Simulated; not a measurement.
## What strain does to RbAgI₂ (ordering on rocksalt)

An ordered 4-atom cell of RbAgI₂ on the rocksalt lattice (P4/mmm), relaxed with r2SCAN. It is tetragonal, P4/mmm (No. 123); a = 4.810 Å, c = 6.780 Å in the conventional setting, 39.21 Å³ an atom. Rb is surrounded by 6 I at 3.39–3.40 Å; I is surrounded by 2 Rb at 3.39 Å and 4 Ag at 3.40 Å; Ag is surrounded by 6 I at 3.39–3.40 Å; I is surrounded by 2 Ag at 3.39 Å and 4 Rb at 3.40 Å.

The axes x, y and z are those of this cell:
```yaml
crystal:
  lattice:
    - [4.80971, 0.00000, 0.00000]
    - [0.00000, 4.80971, 0.00000]
    - [0.00000, 0.00000, 6.77995]
  atoms:
    - { symbol: Rb, position: [0.00000, 0.00000, 0.00000] }
    - { symbol: I, position: [0.00000, 0.00000, 0.50000] }
    - { symbol: Ag, position: [0.50000, 0.50000, 0.50000] }
    - { symbol: I, position: [0.50000, 0.50000, 0.00000] }
```

Unstrained: PBE gives an indirect gap of 0.975 eV, from R to Γ; the least direct gap is 1.381 eV at Γ. r2SCAN gives an indirect gap of 1.530 eV, from R to Γ; the least direct gap is 1.930 eV at Γ. HSE06 gives an indirect gap of 2.100 eV, from R to Γ; the least direct gap is 2.470 eV at Γ. Meshes: PBE 6×6×4, r2SCAN 6×6×4, HSE06 4×4×4. Strains are changes of length per length. After each strain the atoms were relaxed again with r2SCAN within the symmetry that the strain leaves, so tilts or polar shifts that break it weren't tested; points keep the names that they have in the unstrained zone. (Calculated; spin-unpolarised; the phase may be known or hypothetical.)

Changes of the least gap in eV (an overlap counts as a negative gap):
```tsv
strain	volume change (%)	space group	PBE	r2SCAN	HSE06	energy rise, r2SCAN (meV/atom)
isotropic -0.71 % on every length	-2.1	P4/mmm	-0.011	-0.007	-0.007	1.1
uniaxial -1.44 % along z	-1.4	P4/mmm	-0.035	-0.033	-0.033	1.2
```

Isotropic -0.71 % on every length. HSE06: the gap goes from 2.100 to 2.093 eV (-0.007 eV). Stress change with r2SCAN, compression positive: xx +0.42, yy +0.42, zz +0.43 GPa. For HSE06, dE_g/d ln V = 0.3 eV over this step.

Uniaxial -1.44 % along z, other directions held. HSE06: the gap goes from 2.100 to 2.067 eV (-0.033 eV). Stress change with r2SCAN, compression positive: xx +0.12, yy +0.12, zz +0.66 GPa.

No spin-orbit coupling is included; it can move band edges with weight on the heavy atoms by tenths of an eV.

The meshes of the hybrids are coarse, so their gaps aren't converged to the digits shown.

Wall times with 4 atoms in the input: PBE single point (2 runs), 3.9 to 4.3 s each on 4 threads; r2SCAN single point (3 runs), 8.4 to 16 s each on 2 to 4 threads; PBE band structure, 12 s on 2 threads; PBE relaxation, 23 s on 2 threads; r2SCAN relaxation, 43 s on 2 threads; HSE06 single point (3 runs), 1.7 to 2.9 min each on 2 to 4 threads. They ran on Arm Neoverse V1 (where recorded). Launch command of the longest: `dft run input.yaml --threads 2 --pin off --max-ram 2211MiB --backend cpu --events-out ev --progress --plain --runs-dir out`. The times give a sense of scale, and aren't a controlled comparison. Some hosts were shared, so the times are rough. The program was a development build.
